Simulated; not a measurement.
The elements of this relaxed trial crystal are hidden behind letters.

```
lattice vectors (Å)
   4.3971    0.0000    0.0000
  -2.1985    3.8080    0.0000
   0.0000    0.0000    4.8975
fractional positions
X 0.6667 0.3333 0.6519
Z 0.0000 0.0000 0.6605
Z 0.6667 0.3333 0.1563
```

The calculation used DFT PBE, scalar-relativistic, plane waves, PAW. The final run on the 3-atom cell used 420 eV, a Γ-centred 12×12×10 mesh, 0.10 eV smearing and no spin polarisation.

| Quantity | Value |
| --- | --- |
| Space group | P3m1 (No. 156) |
| Conventional cell | a = 4.397 Å, c = 4.897 Å |
| Volume per atom | 27.33 Å³ |
| Density | 3.15 g/cm³ |
| Energy over the elements | −1.12 eV/atom |
| Gap on the 12×12×10 mesh of the 3-atom cell | 0 eV (a metal) |

Energies are uncorrected and count from the elements' standard states at the same level.

Question: X is a d-block element of period 5 and Z is a p-block element of period 3. Which elements are they?

Answer: X = Zr, Z = S, so the formula is ZrS2. Density times volume gives a mean mass of 3.15 × 27.33/1.6605 = 51.8 u per atom, and this set has 51.8 u. Around Zr lie 5 S at 2.43–2.54 Å; around S on its first site lie 3 Zr at 2.54 Å; S on its second site has 2 Zr at 2.43–2.47 Å. Other sets within the hints have nearly the same mass, so mass alone doesn't settle it; this one was computed.

Symmetry constrained the relaxation, so the result can be a saddle point.

Wall times with 3 atoms in the input, where recorded: PBE single point (2 runs), 0.96 to 3.6 s each; PBE cell relaxation (2 runs), 11 to 50 s each. They ran on one thread of AMD EPYC 9R45 (Zen 5). Launch command: `dft run input.yaml --threads 1 --pin off --max-ram 2560MiB --backend cpu --events-out ev --progress --plain --runs-dir out`. This isn't a like-for-like benchmark. The hosts were shared, so the times are rough. The program was a development build.
